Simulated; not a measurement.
How settings move the G0W0 gap of SrTe (CsCl type)

SrTe, CsCl type, relaxed with r2SCAN; one-shot G0W0 without spin-orbit coupling. The calculation is spin-unpolarised, and the structure need not be a phase that has been made.

```cif
data_structure
_symmetry_space_group_name_H-M 'Pm-3m'
_symmetry_Int_Tables_number 221
_cell_length_a 4.0790
_cell_length_b 4.0790
_cell_length_c 4.0790
_cell_angle_alpha 90.000
_cell_angle_beta 90.000
_cell_angle_gamma 90.000
_cell_volume 67.87
loop_
_atom_site_label
_atom_site_type_symbol
_atom_site_symmetry_multiplicity
_atom_site_Wyckoff_symbol
_atom_site_fract_x
_atom_site_fract_y
_atom_site_fract_z
_atom_site_occupancy
Sr1 Sr 1 a 0.00000 0.00000 0.00000 1
Te1 Te 1 b 0.50000 0.50000 0.50000 1
```

Gaps are read over the mesh points alone. G0W0 here is at a finite number of bands, screening cutoff and k mesh, not at the basis limit.
```
 start       potentials      frequency model   mesh  empty bands  screening cutoff (eV)  Kohn-Sham gap (eV)  G0W0 gap (eV)
   PBE              PAW  contour deformation  4×4×4          154                    100                0.45           1.22
   PBE              PAW  contour deformation  4×4×4          372                    180                0.45           1.32
   PBE              PAW  contour deformation  4×4×4          722                    260                0.45           1.35
 HSE06              PAW  contour deformation  4×4×4          372                    180                1.08           1.60
r2SCAN              PAW  contour deformation  4×4×4          372                    180                0.89           1.53
  PBE0              PAW  contour deformation  4×4×4          372                    180                1.73           1.79
   PBE              PAW     Godby-Needs pole  4×4×4          372                    180                0.45           1.28
   PBE              PAW  contour deformation  6×6×6          110                     80                0.47           1.19
   PBE  norm-conserving  contour deformation  4×4×4          372                    180                0.45           1.31
```

The quasiparticle gap on this mesh is 1.35 eV (direct at M), against 0.45 eV from PBE: +0.90 eV. Renormalisation factors Z lie between 0.74 and 0.78.

Raising bands and cutoff together moves the gap by +0.10 eV (100 to 180 eV), then +0.03 eV (180 to 260 eV); the last step is small, which bounds nothing strictly. Starting from HSE06 (1.08 eV against PBE's 0.45 eV) gives 1.60 eV, +0.28 eV from G0W0@PBE at the same screening cutoff. Starting from r2SCAN (0.89 eV against PBE's 0.45 eV) gives 1.53 eV, +0.21 eV from G0W0@PBE at the same screening cutoff. Starting from PBE0 (1.73 eV against PBE's 0.45 eV) gives 1.79 eV, +0.48 eV from G0W0@PBE at the same screening cutoff. The Godby-Needs plasmon pole differs from contour deformation by -0.04 eV. Norm-conserving potentials (wave cutoff 1120 eV against 420 eV) shift the quasiparticle gap by -0.01 eV and the PBE gap by 0.00 eV. r2SCAN runs take a wave cutoff of 500 eV.

The program warns that the k mesh is coarse for exact exchange in some of these runs, so their gaps aren't converged.

Run times: 9 timed runs behind this (inputs of 2 atoms) needed 6.5 to 24 s of wall time each (median 15 s), on one NVIDIA H100 GPU, with 2 threads of AMD EPYC 7R13 (Zen 3). The hosts were shared, so the times are rough. The program was a development build.
